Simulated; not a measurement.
All numbers below come from DFT PBE, scalar-relativistic, plane waves, PAW, and for the lanthanide a 4f-in-core norm-conserving potential. The screen uses 630 eV, coarse Γ-centred meshes (up to 0.6 Å⁻¹ on the start cell), Gaussian smearing of 0.2 eV, tolerances of 0.08 eV/Å and 0.8 GPa and 16 steps at most, with the symmetry of each start kept. No spin polarisation. Energies are free energies per atom, good to about 0.1 eV/atom between metallic cells, end volumes are rough, and groups of ends are read at 0.1 Å.

Two trial cells of Ca4Dy, not yet relaxed:

A.

```
Ca Dy
1.0
     0.00000    5.20048    5.20048
     5.20048    0.00000    5.20048
     5.20048    5.20048    0.00000
Ca Dy
8 2
Direct
  0.74682 0.25318 0.25318
  0.25318 0.74682 0.74682
  0.25318 0.74682 0.25318
  0.74682 0.25318 0.74682
  0.25318 0.25318 0.74682
  0.74682 0.74682 0.25318
  0.25000 0.25000 0.25000
  0.75000 0.75000 0.75000
  0.00000 0.00000 0.00000
  0.50000 0.50000 0.50000
```

B.

```
Ca Dy
1.0
     4.99644    0.00000    0.00000
     0.00000    4.99644    0.00000
     0.00000    0.00000    4.99644
Ca Dy
4 1
Direct
  0.00000 0.00000 0.00000
  0.50000 0.50000 0.00000
  0.50000 0.00000 0.50000
  0.00000 0.50000 0.50000
  0.50000 0.50000 0.50000
```

**Question.** Does the order of the two change on relaxation?

**Answer.** As given, A is lower by 0.31 eV/atom. Relaxed, both fall into the same structure. A goes from Fm-3m at 28.1 Å³/atom to Pm-3m at 42.5 Å³/atom and gains 0.43 eV/atom. B goes from Pm-3m at 24.9 Å³/atom to Pm-3m at 42.7 Å³/atom and gains 0.75 eV/atom. The closest pair in A goes from Ca–Dy at 2.57 Å to Ca–Dy at 2.97 Å. The closest pair in B goes from Ca–Dy at 2.50 Å to Ca–Dy at 2.99 Å. At the end, in A: Ca on a site of symmetry 4/mmm has 2 Dy at 2.98 Å and 12 Ca at 4.22 Å; Ca on a site of symmetry m-3m is surrounded by 12 Ca at 4.22 Å; around Dy lie 6 Ca at 2.98 Å. The lowest end among all the guesses of this search lies 0.26 eV/atom under the better of the two.

The lanthanide is trivalent by construction, without f bands, f moments or other valences.

Time and hardware: of two of the runs behind this (PBE cell relaxation; inputs of 5 to 10 atoms), the shorter needed 32 s of wall time and the longer 2.2 min, on one thread of Arm Neoverse N1. Launch command: `dft run input.yaml --threads 1 --pin off --max-ram 2816MiB --backend cpu --events-out ev --progress --plain --runs-dir out`. The hosts were shared, so the times are rough. The program was a development build.
